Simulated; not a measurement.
The elements of this relaxed trial crystal are hidden behind letters.

```
lattice vectors (Å)
   4.5221    0.0000    0.0000
   0.0000    4.5221    0.0000
   0.0000    0.0000   10.5031
fractional positions
X 0.0000 0.5000 0.7481
X 0.5000 0.0000 0.2519
Z 0.0000 0.5000 0.3589
Z 0.5000 0.0000 0.6411
Z 0.5000 0.5000 0.0000
Z 0.0000 0.0000 0.0000
Z 0.5000 0.5000 0.5000
Z 0.0000 0.0000 0.5000
Q 0.0000 0.5000 0.1232
Q 0.5000 0.0000 0.8768
```

Method: DFT PBE, scalar-relativistic, plane waves, PAW. Settings of the last relaxation (10-atom cell): 420 eV, 8×8×4 k points, Gaussian smearing of 0.10 eV, no spin polarisation.

| Quantity | Value |
| --- | --- |
| Space group | P4/nmm (No. 129) |
| Conventional cell | a = 4.522 Å, c = 10.503 Å |
| Volume per atom | 21.48 Å³ |
| Density | 6.83 g/cm³ |
| Energy over the elements | +0.07 eV/atom |
| Gap on the 8×8×4 mesh of the 10-atom cell | 0 eV (a metal) |

Energies are uncorrected and count from the elements' standard states at the same level.

Question: X is a p-block element of period 6, Z is a p-block element of period 4 and Q is a p-block element of period 3. Which elements are they?

Answer: X = Tl, Z = Ga, Q = Si, so the formula is TlGa3Si. Density times volume gives a mean mass of 6.83 × 21.48/1.6605 = 88.4 u per atom, and this set has 88.3 u. Among the elements that the hints allow, noble gases aside, only these give it. Around Tl lie 12 Ga at 3.39–3.48 Å and 4 Si at 3.47 Å; Ga on a site of symmetry 4mm has 1 Si at 2.48 Å, 4 Ga at 2.70 Å and 4 Tl at 3.39 Å; around Si lie 5 Ga at 2.48–2.61 Å and 4 Tl at 3.47 Å; 2 more sites not described.

These runs have no spin–orbit coupling, which can matter for Tl. A later test with randomly moved atoms came back to the same energy, though modes that don't fit the test's cell weren't probed.

Run times: of two of the runs behind this (PBE cell relaxation; inputs of 10 atoms), the shorter needed 31 s of wall time and the longer 92 s, on one thread of Intel Xeon 6975P-C (Granite Rapids). Launch command: `dft run input.yaml --threads 1 --pin off --max-ram 2560MiB --backend cpu --events-out ev --progress --plain --runs-dir out`. The hosts were shared, so the times are rough. The program was a development build.
